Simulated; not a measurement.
## Relaxation: TiClO

Input:

```yaml
crystal:
  lattice:
    - [3.898465, 0.029231, 0.046425]
    - [0.026069, 3.434344, -0.025714]
    - [0.098363, -0.061091, 8.485443]
  atoms:
    - { symbol: Ti, position: [0.999748, 0.469783, 0.114864] }
    - { symbol: Ti, position: [0.514782, 0.96562, 0.87851] }
    - { symbol: Cl, position: [0.978915, 0.003423, 0.296555] }
    - { symbol: Cl, position: [0.426839, 0.495431, 0.708951] }
    - { symbol: O, position: [0.964312, 0.986713, 0.946745] }
    - { symbol: O, position: [0.487613, 0.542867, 0.053872] }
kpoints:
  mp_grid: { grid: [5, 5, 2], shift: [0.5, 0.5, 0.0] }
magnetization:
  spin_polarized: true
scf:
  occupations: { method: fermi_dirac }
  lower_state_search: "off"
hamiltonian:
  pseudopotentials: { kind: paw }
  xc: r2scan
basis:
  ecutwfc: 500
  fft_grid_basis: typed
relax:
  max_steps: 80
  cell: { p_target: 0.0 }
  f_tol: 0.03
output:
  forces: true
  stress: true
  eigenvalues: true
  populations: true
  elf: true
  write_potential: true
  volumetric_format: npy
  dos:
    e_range: [-12, 8]
    de: 0.05
    projected: { site_lists: { Cl: [Cl], O: [O], Ti: [Ti] } }
  write_density: true
  bader: false
checkpoint:
  read: saved_state
```

Run with:

```bash
dft run input.yaml --threads 2 --pin off --max-ram 4096MiB --backend cpu --events-out ev --progress --plain --runs-dir out
```

Origin of the cell: a strained cell with displaced atoms, so it need not be a known compound.

The smearing width isn't typed, so it takes its default of 0.1 eV.

The saved state is a converged single point of the same cell, with its larger moments on Ti1 up, Ti2 up.

Steps («new basis» is an SCF on plane waves selected anew at the same cell):

| step | ΔF (meV/atom) | max force component (eV/Å) | P (GPa) | volume (Å³) | SCF iterations | step was |
| --- | --- | --- | --- | --- | --- | --- |
| 1 | 0.0 | 3.275 | 1.79 | 113.58 | 10 | accepted |
| 2 | -109.5 | 0.938 | -0.28 | 109.73 | 19 | accepted |
| 3 | -131.5 | 0.670 | 0.51 | 108.06 | 17 | accepted |
| 4 | -142.0 | 0.101 | -0.57 | 108.02 | 15 | accepted |
| 5 | -142.8 | 0.023 | 0.09 | 106.95 | 11 | accepted |
| 6 | -142.9 | 0.011 | -0.02 | 106.76 | 10 | accepted |
| 7 | -142.9 | 0.005 | -0.02 | 106.58 | 9 | accepted |
| 8 | -142.5 | 0.005 | -0.01 | 106.58 | 9 | new basis |

Step 1, with forces in eV/Å:

```xyz
6
Lattice="3.898 0.029 0.046 0.026 3.434 -0.026 0.098 -0.061 8.485" Properties=species:S:1:pos:R:3:forces:R:3 pbc="T T T" step=1
Ti    3.921    1.636    1.009    0.051    1.155   -2.509
Ti    2.118    3.278    7.454   -0.211    1.364    3.275
Cl    3.846    0.022    2.562   -0.126   -0.618    1.685
Cl    1.747    1.671    6.023   -0.226   -1.219   -2.484
O     3.878    3.359    8.053    1.106    0.395   -0.129
O     1.920    1.875    0.466   -0.593   -1.077    0.162
```

Step 2, with forces in eV/Å:

```xyz
6
Lattice="3.840 0.008 -0.025 0.007 3.402 -0.022 -0.057 -0.051 8.401" Properties=species:S:1:pos:R:3:forces:R:3 pbc="T T T" step=2
Ti    3.785    1.659    0.921    0.156    0.440   -0.674
Ti    1.947    3.232    7.404   -0.938    0.729    0.555
Cl    3.690    0.042    2.607   -0.030   -0.314    0.301
Cl    1.678    1.603    5.764    0.058   -0.323   -0.430
O     3.734    3.380    7.901    0.170   -0.183    0.250
O     1.811    1.747    0.417    0.583   -0.349   -0.001
```

Step 3, with forces in eV/Å:

```xyz
6
Lattice="3.785 0.016 -0.006 0.014 3.414 -0.024 -0.018 -0.057 8.362" Properties=species:S:1:pos:R:3:forces:R:3 pbc="T T T" step=3
Ti    3.761    1.682    0.917   -0.126    0.304    0.027
Ti    1.896    3.273    7.403   -0.670    0.450   -0.198
Cl    3.648    0.036    2.632    0.022   -0.171   -0.001
Cl    1.715    1.615    5.706    0.043   -0.160    0.053
O     3.694    3.392    7.906    0.630   -0.220    0.131
O     1.829    1.725    0.405    0.100   -0.204   -0.013
```

Step 4, with forces in eV/Å:

```xyz
6
Lattice="3.794 0.010 0.006 0.008 3.449 -0.014 0.011 -0.035 8.255" Properties=species:S:1:pos:R:3:forces:R:3 pbc="T T T" step=4
Ti    3.730    1.722    0.925    0.007   -0.023   -0.100
Ti    1.849    3.390    7.316    0.029    0.013    0.101
Cl    3.704    0.002    2.626    0.010   -0.001    0.008
Cl    1.785    1.660    5.629    0.045    0.002   -0.008
O     3.746    3.403    7.839   -0.070   -0.016   -0.064
O     1.833    1.706    0.401   -0.020    0.025    0.063
```

Step 5, with forces in eV/Å:

```xyz
6
Lattice="3.784 -0.004 -0.003 -0.004 3.443 -0.004 -0.008 -0.009 8.210" Properties=species:S:1:pos:R:3:forces:R:3 pbc="T T T" step=5
Ti    3.704    1.698    0.918    0.000   -0.001   -0.005
Ti    1.801    3.410    7.282   -0.003    0.003    0.006
Cl    3.701   -0.022    2.614    0.002   -0.002    0.019
Cl    1.797    1.687    5.589    0.004    0.002   -0.023
O     3.693    3.409    7.792   -0.001    0.000   -0.015
O     1.811    1.699    0.408   -0.002   -0.002    0.017
```

Step 8, with forces in eV/Å:

```xyz
6
Lattice="3.785 0.000 0.001 0.000 3.444 -0.001 0.000 -0.003 8.175" Properties=species:S:1:pos:R:3:forces:R:3 pbc="T T T" step=8
Ti    3.705    1.702    0.922   -0.001    0.000    0.005
Ti    1.812    3.420    7.251    0.000    0.000   -0.005
Cl    3.704   -0.020    2.619    0.001    0.000   -0.002
Cl    1.813    1.697    5.556   -0.001    0.000    0.002
O     3.704    3.420    7.760    0.003    0.000   -0.001
O     1.812    1.701    0.413   -0.001    0.000    0.001
```

* Free energy lowered by: 142.5 meV/atom
* Volume change: -6.17 %
* Final pressure: -0.01 GPa
* Relaxation steps listed: 8
* Formation energy (elements under the same functional, gases as molecules, uncorrected): -2.624 eV/atom
* Site moments at the end (small spheres, which read low): Ti1 +0.7, Ti2 +0.7 μB
* Total moment: 2.00 μB

Caveats: the k mesh is coarse if the cell is a metal; the magnetic state was chosen at the start cell and may not be the lowest after relaxing.

The run took 550 s of wall time on 2 CPU thread(s) of a shared host, from a saved density.
